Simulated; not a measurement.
Theory: DFT PBE, scalar-relativistic, plane waves, PAW. All cells share a 420 eV cutoff and Γ-centred k meshes spaced at most about 0.3 Å⁻¹ (about 0.25 or finer for metals, 2π included). No spin polarisation in the final relaxations.

Each of these unrelaxed guesses is relaxed in cell and atoms within its symmetry. A guess keeps its type if space group and coordination stay and the shape of the cell changes little (axis ratios within about 15 %, angles within 6°); the volume may change.

1. LaO4

```cif
data_structure
_symmetry_space_group_name_H-M 'P-4m2'
_symmetry_Int_Tables_number 115
_cell_length_a 3.9284
_cell_length_b 3.9284
_cell_length_c 4.6349
_cell_angle_alpha 90.000
_cell_angle_beta 90.000
_cell_angle_gamma 90.000
_cell_volume 71.53
loop_
_atom_site_label
_atom_site_type_symbol
_atom_site_symmetry_multiplicity
_atom_site_Wyckoff_symbol
_atom_site_fract_x
_atom_site_fract_y
_atom_site_fract_z
_atom_site_occupancy
La1 La 1 b 0.50000 0.50000 0.00000 1
O1 O 2 f 0.50000 0.50000 0.34139 1
O2 O 2 g 0.00000 0.50000 0.63113 1
```

2. ScAl3N4

```cif
data_structure
_symmetry_space_group_name_H-M 'I4/mmm'
_symmetry_Int_Tables_number 139
_cell_length_a 4.7393
_cell_length_b 4.7393
_cell_length_c 9.4787
_cell_angle_alpha 90.000
_cell_angle_beta 90.000
_cell_angle_gamma 90.000
_cell_volume 212.90
loop_
_atom_site_label
_atom_site_type_symbol
_atom_site_symmetry_multiplicity
_atom_site_Wyckoff_symbol
_atom_site_fract_x
_atom_site_fract_y
_atom_site_fract_z
_atom_site_occupancy
Sc1 Sc 2 b 0.50000 0.50000 0.00000 1
Al1 Al 4 d 0.00000 0.50000 0.25000 1
Al2 Al 2 a 0.00000 0.00000 0.00000 1
N1 N 4 c 0.00000 0.50000 0.00000 1
N2 N 4 e 0.00000 0.00000 0.25000 1
```

3. SiC

```cif
data_structure
_symmetry_space_group_name_H-M 'Imm2'
_symmetry_Int_Tables_number 44
_cell_length_a 4.5468
_cell_length_b 4.7841
_cell_length_c 2.5754
_cell_angle_alpha 90.000
_cell_angle_beta 90.000
_cell_angle_gamma 90.000
_cell_volume 56.02
loop_
_atom_site_label
_atom_site_type_symbol
_atom_site_symmetry_multiplicity
_atom_site_Wyckoff_symbol
_atom_site_fract_x
_atom_site_fract_y
_atom_site_fract_z
_atom_site_occupancy
Si1 Si 2 b 0.00000 0.50000 0.94300 1
C1 C 2 a 0.00000 0.00000 0.05700 1
```

Q: Which guesses survive the relaxation?

A: Guess 2 keeps its type.

```json
{"guess": "1", "kept": "no", "start group": "P-4m2", "end group": "P-4m2", "V start (Å³/atom)": "14.3", "V end": "22.1", "b/a and c/a, end over start": "1.00, 1.38", "nearest neighbours start": "La 2, O 2", "nearest neighbours end": "La 4, O 1/2"}
{"guess": "2", "kept": "yes", "start group": "I4/mmm", "end group": "I4/mmm", "V start (Å³/atom)": "13.3", "V end": "9.3", "b/a and c/a, end over start": "1.00, 0.97", "nearest neighbours start": "Al 6, N 6, Sc 6", "nearest neighbours end": "Al 6, N 6, Sc 6"}
{"guess": "3", "kept": "no", "start group": "Imm2", "end group": "F-43m", "V start (Å³/atom)": "14.0", "V end": "10.5", "b/a and c/a, end over start": "-", "nearest neighbours start": "C 8, Si 8", "nearest neighbours end": "C 4, Si 4"}
```

Neighbours count within 15 % of an atom's shortest distance; end groups are read at 0.02 Å (0.05 Å in metals).

In LaO4 P-4m2 an odd number of electrons in the primitive cell allows no gap without spin; a larger cell or a magnetic state could open one. A magnetic state wasn't ruled out in cells without spin, among them LaO4 P-4m2. Cells relaxed within their symmetry can be saddle points.

In counts of neighbours, a slash parts the counts of unlike sites.

Time and hardware: 3 of the runs behind this (PBE cell relaxation; inputs of 2 to 8 atoms) needed 4.5 to 82 s of wall time each, on one thread of various AMD EPYC and Arm Neoverse processors. Launch command: `dft run input.yaml --threads 1 --pin off --max-ram 2560MiB --backend cpu --events-out ev --progress --plain --runs-dir out`. The hosts were shared with other jobs. The program was a development build.
